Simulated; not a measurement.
# O started on an N site in zincblende BN, 64 atoms, charge −1

Wanted: geometry, formation energy and gap levels of the defect, compared across PBEsol and HSE06.

Method: density functional theory, PAW datasets, plane waves.

## Step 1: The system as built

64 atoms (32 B, 31 N, 1 O); a = 7.212 Å, b = 7.212 Å, c = 7.212 Å, α = 90.00°, β = 90.00°, γ = 90.00°. All atoms were shaken off their sites by about 0.02 Å along each axis. Defect site 1: (0.625, 0.625, 0.625).

Plan of the steps: (2) PBEsol relaxation at the single k point (¼, ¼, ¼), on 8 threads of Intel Xeon Platinum 8259CL at 2.50GHz; (3) HSE06 single point at the single k point (¼, ¼, ¼), on 8 threads of Intel Xeon Platinum 8259CL at 2.50GHz.

## Step 2: PBEsol relaxation in the fixed cell

Input file in.yaml:

```yaml
crystal:
  lattice:
    - [7.211591, 0.000000, 0.000000]
    - [0.000000, 7.211591, 0.000000]
    - [0.000000, 0.000000, 7.211591]
  atoms:
    - { symbol: B, position: [0.996893, 0.002705, 0.000681] }
    - { symbol: B, position: [0.995958, 0.998966, 0.499286] }
    - { symbol: B, position: [0.999686, 0.496322, 0.000192] }
    - { symbol: B, position: [0.997585, 0.500839, 0.500196] }
    - { symbol: B, position: [0.494661, 0.996659, 0.998489] }
    - { symbol: B, position: [0.499323, 0.000837, 0.500549] }
    - { symbol: B, position: [0.498378, 0.501318, 0.000756] }
    - { symbol: B, position: [0.501550, 0.503657, 0.499750] }
    - { symbol: B, position: [0.249095, 0.252009, 0.998644] }
    - { symbol: B, position: [0.247104, 0.248213, 0.501997] }
    - { symbol: B, position: [0.251791, 0.752405, 0.996920] }
    - { symbol: B, position: [0.248870, 0.750074, 0.500338] }
    - { symbol: B, position: [0.745972, 0.247276, 0.997534] }
    - { symbol: B, position: [0.751165, 0.253150, 0.502053] }
    - { symbol: B, position: [0.750878, 0.750308, 0.997752] }
    - { symbol: B, position: [0.752213, 0.750035, 0.500574] }
    - { symbol: B, position: [0.247788, 0.002679, 0.249817] }
    - { symbol: B, position: [0.248369, 0.997816, 0.750831] }
    - { symbol: B, position: [0.250586, 0.500624, 0.249706] }
    - { symbol: B, position: [0.251035, 0.500825, 0.746986] }
    - { symbol: B, position: [0.748038, 0.002312, 0.242779] }
    - { symbol: B, position: [0.751846, 0.002214, 0.745174] }
    - { symbol: B, position: [0.748141, 0.500962, 0.247089] }
    - { symbol: B, position: [0.756147, 0.496881, 0.752804] }
    - { symbol: B, position: [0.997531, 0.250144, 0.249565] }
    - { symbol: B, position: [0.002897, 0.253486, 0.748265] }
    - { symbol: B, position: [0.000219, 0.755545, 0.245918] }
    - { symbol: B, position: [0.993192, 0.751065, 0.753011] }
    - { symbol: B, position: [0.503435, 0.251110, 0.250518] }
    - { symbol: B, position: [0.499602, 0.252254, 0.749663] }
    - { symbol: B, position: [0.499584, 0.745617, 0.251478] }
    - { symbol: B, position: [0.497667, 0.749630, 0.751787] }
    - { symbol: N, position: [0.124845, 0.126274, 0.128298] }
    - { symbol: N, position: [0.128676, 0.124806, 0.629239] }
    - { symbol: N, position: [0.121859, 0.622110, 0.128725] }
    - { symbol: N, position: [0.117647, 0.626913, 0.630400] }
    - { symbol: N, position: [0.622825, 0.126637, 0.119654] }
    - { symbol: N, position: [0.623612, 0.117451, 0.627122] }
    - { symbol: N, position: [0.628073, 0.624834, 0.125573] }
    - { symbol: N, position: [0.377658, 0.376787, 0.126431] }
    - { symbol: N, position: [0.373127, 0.367953, 0.628389] }
    - { symbol: N, position: [0.375431, 0.873851, 0.124222] }
    - { symbol: N, position: [0.371892, 0.875130, 0.629118] }
    - { symbol: N, position: [0.876757, 0.368077, 0.125124] }
    - { symbol: N, position: [0.872313, 0.380946, 0.621819] }
    - { symbol: N, position: [0.875503, 0.875338, 0.128011] }
    - { symbol: N, position: [0.874893, 0.878334, 0.627867] }
    - { symbol: N, position: [0.375446, 0.126853, 0.370825] }
    - { symbol: N, position: [0.376348, 0.124863, 0.875079] }
    - { symbol: N, position: [0.373908, 0.625324, 0.379681] }
    - { symbol: N, position: [0.368336, 0.625297, 0.877010] }
    - { symbol: N, position: [0.871643, 0.121925, 0.377488] }
    - { symbol: N, position: [0.876048, 0.118922, 0.877626] }
    - { symbol: N, position: [0.873160, 0.630069, 0.374938] }
    - { symbol: N, position: [0.877960, 0.621853, 0.878197] }
    - { symbol: N, position: [0.126311, 0.374916, 0.375010] }
    - { symbol: N, position: [0.126270, 0.376011, 0.876864] }
    - { symbol: N, position: [0.123808, 0.872485, 0.371240] }
    - { symbol: N, position: [0.123336, 0.878322, 0.873351] }
    - { symbol: N, position: [0.624719, 0.376450, 0.374699] }
    - { symbol: N, position: [0.623306, 0.374680, 0.875614] }
    - { symbol: N, position: [0.619378, 0.875379, 0.373952] }
    - { symbol: N, position: [0.623838, 0.876821, 0.874497] }
    - { symbol: O, position: [0.621901, 0.624130, 0.623013] }
  symmetry: { detect: false }
kpoints:
  mp_grid: { grid: [1, 1, 1], shift: [0.25, 0.25, 0.25] }
hamiltonian:
  xc: pbesol
total_charge: -1
scf:
  occupations: { method: fermi_dirac, width: 0.01 }
relax:
  f_tol: 0.03
  max_steps: 80
  escape_saddle: false
  adjacent_minimum: "off"
output:
  forces: true
  eigenvalues: true
  populations: true
  charged_corrections: { epsilon: 7.1 }
```

Launch:

```
$ dft run in.yaml --threads 8 --pin off --max-ram 17100MiB --runs-dir r --events-out ev --progress --plain
```

Further steps of the session: HSE06 on the final geometry.

Before running it: what results should come out? Wanted: for each run, formation energy; host gap; top filled to lowest empty.

As calculated:

| level | time | formation energy (eV) | host gap (eV) | top filled to lowest empty (eV) |
| --- | --- | --- | --- | --- |
| PBEsol, relaxation | 1.7 min (8 CPU threads) | 6.67 | 4.26 | 2.78 |
| HSE06 | 61 s (8 CPU threads) | 7.80 | 5.81 | 3.93 |

| quantity | value |
| --- | --- |
| relaxation | 24 recorded steps, 2.69 eV gained |
| largest shift | 0.53 Å (B24) |

**Reading.** The relaxation lowers the energy by 2.69 eV; the largest shift is 0.53 Å (B24). The formation energy at E_F = VBM goes from 6.67 eV (PBEsol) to 7.80 eV (HSE06), as the host gap goes from 4.26 to 5.81 eV. The reservoirs are the elements' reference phases; where the defect changes the composition, the value depends on that choice. HSE06 puts 2 localised levels over 0.1 eV inside the gap, at 0.24 (filled), 3.00 (filled) eV, the tightest of them shared by about 6 atoms. The host's edges were read at Γ, so band-like levels at this k point need not coincide with them. One k point and a cell of this size can leave errors of several tenths of an eV. The dielectric constant of 7.1 in the correction is an assumed value.
